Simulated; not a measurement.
Na started midway between two neighbours in zincblende BeS, 65 atoms, charge 0

These are results of DFT, PBEsol, PAW, plane waves, not measurements.

Command:

```sh
dft run in.yaml --threads 7 --pin off --max-ram 13300MiB --runs-dir r --events-out ev --progress --plain
```

The input less its lattice and atoms (starting moments on atoms near the defect: 1 μB in all):

```yaml
crystal:
  symmetry: { detect: false }
kpoints:
  mp_grid: { grid: [1, 1, 1], shift: [0.25, 0.25, 0.25] }
hamiltonian:
  xc: pbesol
magnetization:
  spin_polarized: true
scf:
  occupations: { method: fermi_dirac, width: 0.01 }
relax:
  f_tol: 0.03
  max_steps: 80
  escape_saddle: false
  adjacent_minimum: "off"
output:
  forces: true
  eigenvalues: true
  populations: true
```

Start:

```
Be S Na
1.0
     9.67599    0.00000    0.00000
     0.00000    9.67599    0.00000
     0.00000    0.00000    9.67599
Be S Na
32 32 1
Direct
  0.99703 0.00175 0.99718
  0.00213 0.00293 0.50299
  0.00133 0.50248 0.99952
  0.00384 0.50261 0.49781
  0.50487 0.00176 0.00230
  0.50012 0.00408 0.50036
  0.50136 0.49897 0.99937
  0.42269 0.42323 0.42238
  0.25408 0.24830 0.00022
  0.24932 0.24946 0.50036
  0.25173 0.74862 0.99997
  0.24904 0.75396 0.49814
  0.74955 0.24664 0.99884
  0.74419 0.25109 0.50424
  0.75169 0.74980 0.99811
  0.75142 0.75237 0.50006
  0.25395 0.99942 0.25237
  0.24824 0.99995 0.75247
  0.25022 0.50030 0.24826
  0.25033 0.49956 0.74574
  0.74984 0.00099 0.24743
  0.75162 0.00314 0.74936
  0.75360 0.50206 0.25278
  0.75098 0.49846 0.75181
  0.99931 0.24939 0.24892
  0.00055 0.25012 0.75314
  0.00092 0.75260 0.24809
  0.99949 0.75098 0.75441
  0.49954 0.24980 0.24908
  0.50310 0.24719 0.74718
  0.49928 0.75071 0.24765
  0.49700 0.75179 0.74980
  0.12696 0.12537 0.12260
  0.12308 0.12302 0.62789
  0.12680 0.62223 0.12388
  0.12640 0.62188 0.62666
  0.62577 0.12401 0.12307
  0.62704 0.12516 0.62446
  0.62903 0.62255 0.12786
  0.70020 0.70435 0.70582
  0.37425 0.37462 0.12492
  0.37221 0.37558 0.62795
  0.37035 0.87351 0.12402
  0.37231 0.87622 0.62155
  0.87362 0.37749 0.12587
  0.87307 0.37108 0.62738
  0.87699 0.87480 0.12424
  0.87657 0.87734 0.62702
  0.37456 0.12533 0.37403
  0.37352 0.12216 0.87625
  0.37353 0.62356 0.37626
  0.37368 0.62553 0.87432
  0.87837 0.12426 0.37308
  0.87291 0.12587 0.87527
  0.87661 0.62900 0.37512
  0.87526 0.62488 0.87044
  0.12700 0.37435 0.37521
  0.12322 0.37571 0.87614
  0.12655 0.87405 0.37316
  0.12582 0.87429 0.87380
  0.62413 0.37994 0.37505
  0.62664 0.37335 0.87067
  0.62598 0.87395 0.37301
  0.62436 0.87873 0.87374
  0.55887 0.56288 0.56009
```

Steps:

```tsv
step	energy less the first (eV)	largest force component (eV/Å)
start	0.000	3.430
1	-2.006	1.401
2	-2.361	0.478
3	-2.437	0.095
4	-2.440	0.049
5	-2.441	0.213
6	-2.443	0.088
7	-2.462	0.205
8	-2.501	0.370
9	-2.583	0.429
10	-2.704	0.419
11	-2.845	0.357
12	-2.995	0.198
13	-3.094	0.071
14	-3.107	0.019
```

A structure on the way, about -2.36 eV from the start:

```xyz
65
Lattice="9.6760 0.0000 0.0000 0.0000 9.6760 0.0000 0.0000 0.0000 9.6760" Properties=species:S:1:pos:R:3 pbc="T T T"
Be    0.0057    0.0115    0.0061
Be    0.0652    0.0749    4.8430
Be    0.0691    4.8399    0.0559
Be    9.6574    4.8478    4.8353
Be    4.8534    0.0708    0.0604
Be    4.8376    9.6466    4.8398
Be    4.8402    4.8411    9.6408
Be    4.0245    4.0300    4.0067
Be    2.4156    2.4054    9.6424
Be    2.3941    2.3992    4.7631
Be    2.4412    7.2623    0.0021
Be    2.4006    7.2621    4.8361
Be    7.2635    2.4271    9.6757
Be    7.2466    2.4041    4.8542
Be    7.2851    7.2827    0.0234
Be    7.3796    7.3763    4.8757
Be    2.4180    9.6396    2.4126
Be    2.4322    0.0043    7.2624
Be    2.3807    4.7747    2.3761
Be    2.4065    4.8427    7.2326
Be    7.2584    0.0000    2.4346
Be    7.2895    0.0286    7.2828
Be    7.2554    4.8463    2.3985
Be    7.3798    4.8601    7.3759
Be    9.6403    2.4068    2.4075
Be    0.0054    2.4415    7.2601
Be    9.6716    7.2674    2.4348
Be    0.0282    7.2850    7.2917
Be    4.7633    2.3938    2.3895
Be    4.8543    2.4042    7.2455
Be    4.8452    7.2551    2.3958
Be    4.8652    7.3733    7.3753
S     1.2200    1.2183    1.2143
S     1.2431    1.2435    6.0611
S     1.2342    6.0667    1.2337
S     1.2000    6.0473    6.0486
S     6.0647    1.2403    1.2406
S     6.0527    1.1957    6.0463
S     6.0523    6.0486    1.1941
S     6.5854    6.5811    6.5916
S     3.6232    3.6262    1.1463
S     3.5729    3.5738    6.0351
S     3.6423    8.4708    1.2094
S     3.6416    8.4430    6.0533
S     8.4713    3.6448    1.2129
S     8.4469    3.6417    6.0544
S     8.4850    8.4850    1.2344
S     8.5867    8.5853    6.0645
S     3.6247    1.1480    3.6212
S     3.6428    1.2149    8.4659
S     3.5554    6.0372    3.5529
S     3.6410    6.0613    8.4452
S     8.4714    1.2142    3.6374
S     8.4862    1.2381    8.4853
S     8.4443    6.0595    3.6459
S     8.5796    6.0631    8.5725
S     1.1523    3.6256    3.6213
S     1.2158    3.6426    8.4661
S     1.2127    8.4704    3.6388
S     1.2390    8.4859    8.4803
S     6.0386    3.5698    3.5656
S     6.0627    3.6427    8.4428
S     6.0602    8.4398    3.6459
S     6.0640    8.5810    8.5758
Na    5.2621    5.2954    5.2483
```

End:

```
Be S Na
1.0
     9.67599    0.00000    0.00000
     0.00000    9.67599    0.00000
     0.00000    0.00000    9.67599
Be S Na
32 32 1
Direct
  0.00037 0.00045 0.00325
  0.00384 0.00386 0.50286
  0.00310 0.50033 0.00154
  0.99865 0.49807 0.50390
  0.50026 0.00315 0.00155
  0.49797 0.99875 0.50391
  0.49817 0.49827 0.00005
  0.43405 0.43391 0.44321
  0.24942 0.24949 0.99918
  0.25132 0.25139 0.49923
  0.24865 0.74898 0.00121
  0.24693 0.75123 0.50505
  0.74890 0.24870 0.00125
  0.75122 0.24694 0.50507
  0.75167 0.75170 0.00329
  0.76363 0.76380 0.52130
  0.24791 0.99904 0.25348
  0.25047 0.00023 0.75193
  0.24522 0.49254 0.24895
  0.25010 0.50128 0.75282
  0.75057 0.00056 0.25209
  0.75052 0.00242 0.75680
  0.75911 0.49067 0.24340
  0.75448 0.50224 0.75847
  0.99899 0.24801 0.25351
  0.00021 0.25052 0.75196
  0.00042 0.75062 0.25214
  0.00240 0.75055 0.75678
  0.49236 0.24533 0.24902
  0.50123 0.25011 0.75285
  0.49066 0.75917 0.24344
  0.50221 0.75453 0.75846
  0.12552 0.12558 0.12811
  0.12694 0.12698 0.62775
  0.12409 0.62505 0.12698
  0.12399 0.62516 0.62904
  0.62491 0.12419 0.12701
  0.62512 0.12402 0.62906
  0.62463 0.62469 0.12735
  0.64119 0.64125 0.65030
  0.37375 0.37386 0.12349
  0.37209 0.37213 0.63129
  0.37128 0.87978 0.12314
  0.37549 0.87374 0.62891
  0.87975 0.37131 0.12311
  0.87372 0.37553 0.62893
  0.87587 0.87592 0.12902
  0.88540 0.88544 0.63543
  0.37391 0.12074 0.37813
  0.37572 0.12578 0.87644
  0.36073 0.62621 0.36942
  0.37548 0.62622 0.87807
  0.87535 0.12423 0.37868
  0.87658 0.12670 0.87911
  0.87751 0.62622 0.37973
  0.87942 0.62617 0.88290
  0.12070 0.37402 0.37811
  0.12576 0.37579 0.87643
  0.12421 0.87537 0.37868
  0.12663 0.87665 0.87911
  0.62626 0.36067 0.36939
  0.62614 0.37554 0.87810
  0.62614 0.87764 0.37971
  0.62613 0.87947 0.88292
  0.61260 0.61264 0.40529
```

Self-consistency was reached.

Time: 4.1 min of wall time on 7 threads of a Neoverse-V2 processor, on a host shared with other runs; peak host memory 2.3 GiB.

(1) How much energy did the relaxation gain, and which atom moved most?

The moment started at 1 μB and ended at 1.0 μB; no other spin state is shown. The one k point has no symmetry partners, which can distort the end along one axis.

## Answers

(1) 3.11 eV in 14 steps, from a start with small random displacements (neighbours that lie too close to an added atom are first pushed off); atom 65 (Na) moved 1.66 Å, the median atom 0.06 Å (drift of the whole cell removed).
